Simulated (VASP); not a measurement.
# AlP in VASP: how settings move the LDA single point

The LDA single point of zincblende AlP is repeated with altered inputs. Which of them can be trusted?

Code: VASP 6.6.1. PAW datasets, plane waves. Spin-unpolarised throughout; all numbers are computed.

## (1) The system as given

The cell comes from an earlier relaxation with r2SCAN in another program.

The symmetry is F-43m (No. 216, cubic); conventional cell a = 5.479 Å, 20.55 Å³ an atom. Around Al lie 4 P at 2.37 Å; around P lie 4 Al at 2.37 Å.

The structure in full:

```cif
data_structure
_symmetry_space_group_name_H-M 'P 1'
_symmetry_Int_Tables_number 1
_cell_length_a 3.8739
_cell_length_b 3.8739
_cell_length_c 3.8739
_cell_angle_alpha 60.000
_cell_angle_beta 60.000
_cell_angle_gamma 60.000
_cell_volume 41.11
loop_
_atom_site_label
_atom_site_type_symbol
_atom_site_fract_x
_atom_site_fract_y
_atom_site_fract_z
_atom_site_occupancy
Al1 Al 0.00000 0.00000 0.00000 1
P1 P 0.25000 0.25000 0.25000 1
```

## (2) The reference run

The input, INCAR:

```
ENCUT = 520.000000
SIGMA = 0.010000
EDIFF = 1.00e-07
GGA = CA
PREC = Accurate
IBRION = -1
ISIF = 2
ISMEAR = 0
NBANDS = 11
NELM = 120
NSW = 0
LASPH = .TRUE.
LCHARG = .FALSE.
LWAVE = .FALSE.
LREAL = .FALSE.
```

The input, KPOINTS:

```
KPOINTS created by Atomic Simulation Environment
0
Gamma
8 8 8
0 0 0
```

The input, POSCAR:

```
Al P
 1.0000000000000000
     0.0000000000000000    2.7392572088392972    2.7392572088392972
     2.7392572088392972    0.0000000000000000    2.7392572088392972
     2.7392572088392972    2.7392572088392972    0.0000000000000000
 Al  P
   1   1
Cartesian
  0.0000000000000000  0.0000000000000000  0.0000000000000000
  1.3696286044196486  1.3696286044196486  1.3696286044196486
```

A file KPOINTS_OPT adds named points for the levels; it doesn't enter the self-consistent loop.

Potentials: the recommended LDA PAW datasets, 8 valence electrons.

Run with:

```console
> mpirun -np 1 vasp_std
```

The closing lines of the self-consistent loop in OSZICAR:

```text
DAV:  11    -0.114060794874E+02   -0.32072E-05   -0.60677E-06   734   0.134E-02    0.127E-02
DAV:  12    -0.114060792595E+02    0.22791E-06   -0.10812E-06   755   0.439E-03    0.769E-04
DAV:  13    -0.114060792642E+02   -0.46442E-08   -0.41360E-08   448   0.119E-03
   1 F= -.11406079E+02 E0= -.11406079E+02  d E =-.432196E-23
```

Run time: 14 s. Hardware: 1 MPI rank of Intel Xeon Platinum 8488C, shared host; peak memory 0.15 GiB.

Values of the reference: energy (σ→0) -11.4061 eV, pressure -2.06 GPa, gap on the mesh 1.46 eV.

## (3) Variant 1

The input, INCAR:

```
SIGMA = 0.010000
EDIFF = 1.00e-07
GGA = CA
PREC = Accurate
IBRION = -1
ISIF = 2
ISMEAR = 0
NBANDS = 11
NSW = 0
LCHARG = .FALSE.
LWAVE = .FALSE.
LREAL = .FALSE.
LASPH = .FALSE.
ENCUT = 500
NELM = 98
```

KPOINTS is that of step 2.

POSCAR is that of step 2.

Run with:

```console
> mpirun -np 1 vasp_std
```

Printed to the terminal (iteration lines stand in OSZICAR):

```text
POSCAR found type information on POSCAR AlP
 POSCAR found :  2 types and       2 ions
 LDA part: xc-table for (Slater(with rela. corr.)+CA(PZ))
 , standard interpolation
 POSCAR, INCAR and KPOINTS ok, starting setup
 FFT: planning ... GRIDC
 FFT: planning ... GRID_SOFT
 FFT: planning ... GRID
 WAVECAR not read
 entering main loop
```

OSZICAR:

```text
N       E                     dE             d eps       ncg     rms          rms(c)
DAV:   1     0.981032984374E+01    0.98103E+01   -0.30368E+03   646   0.538E+02
DAV:   2    -0.110124871558E+02   -0.20823E+02   -0.19865E+02   851   0.895E+01
DAV:   3    -0.118259872272E+02   -0.81350E+00   -0.81131E+00   823   0.166E+01
DAV:   4    -0.118323230886E+02   -0.63359E-02   -0.63348E-02   779   0.176E+00
DAV:   5    -0.118324003905E+02   -0.77302E-04   -0.77301E-04   799   0.187E-01    0.459E+00
DAV:   6    -0.114736754479E+02    0.35872E+00   -0.69970E-01   724   0.304E+00    0.284E+00
DAV:   7    -0.114113080960E+02    0.62367E-01   -0.21636E-01   780   0.182E+00    0.142E+00
DAV:   8    -0.114061601394E+02    0.51480E-02   -0.16934E-02   743   0.598E-01    0.184E-01
DAV:   9    -0.114060062725E+02    0.15387E-03   -0.11543E-03   768   0.172E-01    0.611E-02
DAV:  10    -0.114060200235E+02   -0.13751E-04   -0.40644E-05   744   0.331E-02    0.207E-02
DAV:  11    -0.114060232755E+02   -0.32520E-05   -0.61337E-06   758   0.135E-02    0.128E-02
DAV:  12    -0.114060230428E+02    0.23267E-06   -0.10911E-06   738   0.442E-03    0.743E-04
DAV:  13    -0.114060230477E+02   -0.48556E-08   -0.41730E-08   460   0.120E-03
   1 F= -.11406023E+02 E0= -.11406023E+02  d E =-.440761E-23
```

OUTCAR, selected sections:

```text
k-points           NKPTS =     29   k-points in BZ     NKDIM =     29   number of bands    NBANDS=     11

   NELECT =       8.0000    total number of electrons

   dimension x,y,z NGX =    28 NGY =   28 NGZ =   28
   dimension x,y,z NGXF=    56 NGYF=   56 NGZF=   56

  energy-cutoff  :      500.00
  volume of cell :       41.11
      direct lattice vectors                 reciprocal lattice vectors
     0.000000000  2.739257209  2.739257209    -0.182531235  0.182531235  0.182531235
     2.739257209  0.000000000  2.739257209     0.182531235 -0.182531235  0.182531235
     2.739257209  2.739257209  0.000000000     0.182531235  0.182531235 -0.182531235

 k-points in reciprocal lattice and weights: KPOINTS created by Atomic Simulation Env
   0.00000000  0.00000000  0.00000000       0.002
   0.12500000  0.00000000  0.00000000       0.016
   0.25000000  0.00000000  0.00000000       0.016
   0.37500000  0.00000000  0.00000000       0.016
   0.50000000  0.00000000  0.00000000       0.008
   0.12500000  0.12500000  0.00000000       0.012
   0.25000000  0.12500000  0.00000000       0.047
   0.37500000  0.12500000  0.00000000       0.047
[... 21 more k-points ...]

 E-fermi :   4.4233

 k-point     1 :       0.0000    0.0000    0.0000
  band No.  band energies     occupation
      1      -7.0902      2.00000
      2       4.3574      2.00000
      3       4.3574      2.00000
      4       4.3574      2.00000
      5       7.3897      0.00000
      6       8.8158      0.00000
      7       8.8158      0.00000
      8       8.8158      0.00000
      9      13.1585      0.00000
     10      13.1585      0.00000
     11      14.2672      0.00000

 k-point     2 :       0.1250    0.0000    0.0000
  band No.  band energies     occupation
      1      -6.9188      2.00000
      2       3.1128      2.00000
      3       4.2088      2.00000
      4       4.2088      2.00000
      5       7.8574      0.00000
      6       9.0973      0.00000
      7       9.0973      0.00000
      8       9.2889      0.00000
      9      12.6498      0.00000
     10      12.6498      0.00000
     11      14.9312      0.00000

 k-point     3 :       0.2500    0.0000    0.0000
  band No.  band energies     occupation
      1      -6.4363      2.00000
      2       1.1648      2.00000
      3       3.9146      2.00000
      4       3.9146      2.00000
      5       7.4989      0.00000
      6       9.4052      0.00000
      7       9.4052      0.00000
      8      11.0728      0.00000
      9      12.6089      0.00000
     10      12.6089      0.00000
     11      14.4529      0.00000

 k-point     4 :       0.3750    0.0000    0.0000
  band No.  band energies     occupation
      1      -5.7868      2.00000
      2      -0.4697      2.00000
      3       3.6800      2.00000
      4       3.6800      2.00000
      5       7.1217      0.00000
      6       9.2254      0.00000
      7       9.2254      0.00000
      8      12.2948      0.00000
      9      13.9805      0.00000
     10      13.9805      0.00000
     11      14.6939      0.00000

[... the tables of k-points 5 to 29 left out ...]

  Total       -0.5278815     -0.5278815     -0.5278815      0.0000000      0.0000000      0.0000000
  in kB      -20.5739922    -20.5739922    -20.5739922      0.0000000      0.0000000      0.0000000
  external PRESSURE =     -20.5739922 kB  Pullay stress =       0.0000000 kB

 POSITION                                       TOTAL-FORCE (eV/Angst)
 -----------------------------------------------------------------------------------
      0.00000      0.00000      0.00000        -0.000000     -0.000000     -0.000000
      1.36963      1.36963      1.36963         0.000000      0.000000      0.000000
 -----------------------------------------------------------------------------------
    total drift:                               -0.000000     -0.000000      0.000000

  FREE ENERGIE OF THE ION-ELECTRON SYSTEM (eV)
  ---------------------------------------------------
  free  energy   TOTEN  =       -11.4060230477 eV

  energy  without entropy=      -11.4060230477  energy(sigma->0) =      -11.40602305
```

Run time: 7.5 s. Hardware: 1 MPI rank of Intel Xeon Platinum 8488C, shared host; peak memory 0.14 GiB.

Changed: LASPH = .FALSE., ENCUT = 500, NELM = 98. VASP runs to the end. Against the reference the energy moves by less than 0.1 meV/atom.

## (4) Variant 2

INCAR: that of step 2 with these lines changed.

```diff
@@ -15 +15,2 @@
 LREAL = .FALSE.
+NELECT = 8.1
```

KPOINTS is that of step 2.

POSCAR is that of step 2.

Run with:

```console
> mpirun -np 1 vasp_std
```

Printed to the terminal (iteration lines stand in OSZICAR):

```text
POSCAR found type information on POSCAR AlP
 POSCAR found :  2 types and       2 ions
 LDA part: xc-table for (Slater(with rela. corr.)+CA(PZ))
 , standard interpolation
 POSCAR, INCAR and KPOINTS ok, starting setup
 FFT: planning ... GRIDC
 FFT: planning ... GRID_SOFT
 FFT: planning ... GRID
 WAVECAR not read
 entering main loop
 the old and the new charge density differ
    0.461E+00
```

OSZICAR:

```text
N       E                     dE             d eps       ncg     rms          rms(c)
DAV:   1     0.121046957959E+02    0.12105E+02   -0.30964E+03   646   0.555E+02
DAV:   2    -0.102020166341E+02   -0.22307E+02   -0.21284E+02   832   0.927E+01
DAV:   3    -0.112130380323E+02   -0.10110E+01   -0.10084E+01   811   0.183E+01
DAV:   4    -0.112210280935E+02   -0.79901E-02   -0.79894E-02   777   0.201E+00
DAV:   5    -0.112211307917E+02   -0.10270E-03   -0.10270E-03   814   0.213E-01    0.461E+00
DAV:   6    -0.108530928228E+02    0.36804E+00   -0.73233E-01   724   0.314E+00    0.286E+00
DAV:   7    -0.107937417538E+02    0.59351E-01   -0.19998E-01   768   0.178E+00    0.144E+00
DAV:   8    -0.107884021139E+02    0.53396E-02   -0.14810E-02   737   0.573E-01    0.208E-01
DAV:   9    -0.107882763503E+02    0.12576E-03   -0.91894E-04   742   0.162E-01    0.623E-02
DAV:  10    -0.107882844179E+02   -0.80676E-05   -0.31169E-05   792   0.291E-02    0.236E-02
DAV:  11    -0.107882868185E+02   -0.24006E-05   -0.54747E-06   734   0.122E-02    0.122E-02
DAV:  12    -0.107882866557E+02    0.16276E-06   -0.10514E-06   749   0.429E-03    0.105E-03
DAV:  13    -0.107882866523E+02    0.34280E-08   -0.47477E-08   448   0.121E-03
   1 F= -.10788287E+02 E0= -.10788170E+02  d E =-.233321E-03
```

OUTCAR, selected sections:

```text
k-points           NKPTS =     29   k-points in BZ     NKDIM =     29   number of bands    NBANDS=     11

   NELECT =       8.1000    total number of electrons

   dimension x,y,z NGX =    30 NGY =   30 NGZ =   30
   dimension x,y,z NGXF=    60 NGYF=   60 NGZF=   60

  energy-cutoff  :      520.00
  volume of cell :       41.11
      direct lattice vectors                 reciprocal lattice vectors
     0.000000000  2.739257209  2.739257209    -0.182531235  0.182531235  0.182531235
     2.739257209  0.000000000  2.739257209     0.182531235 -0.182531235  0.182531235
     2.739257209  2.739257209  0.000000000     0.182531235  0.182531235 -0.182531235

 k-points in reciprocal lattice and weights: KPOINTS created by Atomic Simulation Env
   0.00000000  0.00000000  0.00000000       0.002
   0.12500000  0.00000000  0.00000000       0.016
   0.25000000  0.00000000  0.00000000       0.016
   0.37500000  0.00000000  0.00000000       0.016
   0.50000000  0.00000000  0.00000000       0.008
   0.12500000  0.12500000  0.00000000       0.012
   0.25000000  0.12500000  0.00000000       0.047
   0.37500000  0.12500000  0.00000000       0.047
[... 21 more k-points ...]

 E-fermi :   6.2325

 k-point     1 :       0.0000    0.0000    0.0000
  band No.  band energies     occupation
      1      -7.1388      2.00000
      2       4.3120      2.00000
      3       4.3120      2.00000
      4       4.3120      2.00000
      5       7.3355      0.00000
      6       8.7689      0.00000
      7       8.7689      0.00000
      8       8.7689      0.00000
      9      13.1118      0.00000
     10      13.1118      0.00000
     11      14.1980      0.00000

 k-point     2 :       0.1250    0.0000    0.0000
  band No.  band energies     occupation
      1      -6.9674      2.00000
      2       3.0658      2.00000
      3       4.1633      2.00000
      4       4.1633      2.00000
      5       7.8057      0.00000
      6       9.0506      0.00000
      7       9.0506      0.00000
      8       9.2381      0.00000
      9      12.5997      0.00000
     10      12.5997      0.00000
     11      14.8632      0.00000

 k-point     3 :       0.2500    0.0000    0.0000
  band No.  band energies     occupation
      1      -6.4845      2.00000
      2       1.1167      2.00000
      3       3.8691      2.00000
      4       3.8691      2.00000
      5       7.4474      0.00000
      6       9.3577      0.00000
      7       9.3577      0.00000
      8      11.0169      0.00000
      9      12.5575      0.00000
     10      12.5575      0.00000
     11      14.3822      0.00000

 k-point     4 :       0.3750    0.0000    0.0000
  band No.  band energies     occupation
      1      -5.8344      2.00000
      2      -0.5188      2.00000
      3       3.6346      2.00000
      4       3.6346      2.00000
      5       7.0699      0.00000
      6       9.1759      0.00000
      7       9.1759      0.00000
      8      12.2269      0.00000
      9      13.9304      0.00000
     10      13.9304      0.00000
     11      14.6305      0.00000

[... the tables of k-points 5 to 29 left out ...]

  Total        0.2543626      0.2543626      0.2543626      0.0000000      0.0000000     -0.0000000
  in kB        9.9136932      9.9136932      9.9136932      0.0000000      0.0000000     -0.0000000
  external PRESSURE =       9.9136932 kB  Pullay stress =       0.0000000 kB

 POSITION                                       TOTAL-FORCE (eV/Angst)
 -----------------------------------------------------------------------------------
      0.00000      0.00000      0.00000        -0.000000     -0.000000     -0.000000
      1.36963      1.36963      1.36963         0.000000      0.000000      0.000000
 -----------------------------------------------------------------------------------
    total drift:                               -0.000000     -0.000000     -0.000000

  FREE ENERGIE OF THE ION-ELECTRON SYSTEM (eV)
  ---------------------------------------------------
  free  energy   TOTEN  =       -10.7882866523 eV

  energy  without entropy=      -10.7880533315  energy(sigma->0) =      -10.78816999
```

Wall time 11 s (1 MPI rank of Intel Xeon Platinum 8488C, shared host); peak memory 0.14 GiB.

Changed: NELECT = 8.1. VASP runs to the end. Its total energy is on another scale than the reference's; the pressure goes from -2.1 to 1.0 GPa. The pressure of a charged cell depends on the background and is no physical response. The cell is charged, with a uniform background to balance it.

## (5) All runs together

| run | changed | ending | energy change (meV/atom) | pressure (GPa) | gap on the mesh (eV; negative: overlap) | electronic steps | time | usable |
| --- | --- | --- | --- | --- | --- | --- | --- | --- |
| ref. | – | converged | 0 | -2.1 | 1.46 | 13 | 14 s | yes |
| 1 | LASPH = .FALSE., ENCUT = 500, NELM = 98 | converged | 0.0 | -2.1 | 1.46 | 13 | 7.5 s | yes |
| 2 | NELECT = 8.1 | converged | – | 1.0 | – | 13 | 11 s | no |

Of 2 altered inputs, 1 ended normally on a faulty or unsound input, 1 gave usable results.
